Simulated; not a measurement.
# ThAs (PtS type): equation of state and elastic constants

One table from this session's results is given with a row withheld; the runs are named, their logs left out.

Method: DFT PBE, scalar-relativistic, plane waves, PAW.

2 further runs of the same task are left out: 1 that didn't finish, 1 set aside as unsound or not needed.

### The starting structure

It takes space group P4_2/mmc (No. 131, tetragonal). Conventional cell: a = 4.310 Å, b = 4.310 Å, c = 7.677 Å, α = 90.00°, β = 90.00°, γ = 90.00°. Th (site symmetry mmm) is surrounded by 4 As at 2.89 Å. As (site symmetry -4m2) has 4 Th at 2.89 Å as nearest neighbours.

As a file:

```cif
data_structure
_symmetry_space_group_name_H-M 'P 1'
_symmetry_Int_Tables_number 1
_cell_length_a 4.3096
_cell_length_b 4.3096
_cell_length_c 7.6768
_cell_angle_alpha 90.000
_cell_angle_beta 90.000
_cell_angle_gamma 90.000
_cell_volume 142.58
loop_
_atom_site_label
_atom_site_type_symbol
_atom_site_fract_x
_atom_site_fract_y
_atom_site_fract_z
_atom_site_occupancy
Th1 Th 0.00000 0.50000 0.00000 1
Th2 Th 0.50000 0.00000 0.50000 1
As1 As 0.00000 0.00000 0.25000 1
As2 As 0.00000 0.00000 0.75000 1
```

This cell comes from an earlier session at PBE: 35.644 Å³/atom at 0.00 GPa, on a 8×8×6 mesh.

Volume factors to run: 0.980, 1.020, 0.960, 1.040, 1.070, 1.100, 0.945.

Set-up of the first run:

The input, input.yaml:

```yaml
crystal:
  lattice:
    - [4.2806476521, 0.0, 0.0]
    - [0.0, 4.2806476521, 0.0]
    - [0.0, 0.0, 7.6252931619]
  atoms:
    - { symbol: Th, position: [0.0, 0.5, 0.0] }
    - { symbol: Th, position: [0.5, 0.0, 0.5] }
    - { symbol: As, position: [0.0, 0.0, 0.25] }
    - { symbol: As, position: [0.0, 0.0, 0.75] }
basis:
  ecutwfc: 420
  ecutrho_ratio: 4
kpoints:
  mp_grid: { grid: [8, 8, 6] }
hamiltonian:
  xc: pbe
scf:
  occupations: { method: gaussian, width: 0.05 }
output:
  forces: true
  stress: true
  eigenvalues: true
relax:
  f_tol: 0.01
  max_steps: 40
  cell: { stress_tol: 0.1, fix: [volume] }
```

Run with:

```
$ dft run input.yaml --threads 2 --pin off --max-ram 3072MiB --backend cpu --events-out ev --progress --plain --runs-dir out
```

Steps of the session up to this table: Volume × 0.980; Scaling the volume by 1.020; At 0.960 of the relaxed volume; Scaling the volume by 1.040; At 1.070 of the relaxed volume; Volume × 1.100; Volume × 0.945.

One table of the session follows, with a row left open; its other results are not shown here.

It belongs to the step «Energy and pressure against volume». 

| volume (Å³/atom) | energy (meV/atom) | pressure (GPa) |
| --- | --- | --- |
| 33.684 | 17.91 | 3.09 |
| 34.218 | 9.28 | 2.15 |
| 34.931 | 2.21 | 1.07 |
| 35.644 | 0.00 | 0.00 |
| 36.357 | 2.45 | -1.07 |
| 37.070 | 9.35 | -2.02 |
| 38.139 | ? | ? |
| 39.209 | 52.96 | -4.40 |

**Question.** Estimate the row for volume (Å³/atom) = 38.139.

Worked estimate for «energy (meV/atom)». A straight line through the neighbours (37.070, 9.35) and (39.209, 52.96) gives 9.35 + (52.96 − 9.35) × (38.139 − 37.070) / (39.209 − 37.070) = 31.14; a parabola fitted to 3 rows on both sides gives 26.85.

As computed: energy (meV/atom): 27.19; pressure (GPa): -3.29. In «energy (meV/atom)» the line misses by +3.95 and the parabola by -0.34.

Wall-clock times with 4 atoms in the input, where recorded: PBE fixed-volume relaxation (7 runs), 11 to 15 s each; PBE single point, 27 s; PBE elastic-constant run, 2.6 min. They ran on 2 threads of AMD EPYC 9R45 (Zen 5). The times give a sense of scale, and aren't a controlled comparison. The hosts were shared, and the program was a development build.
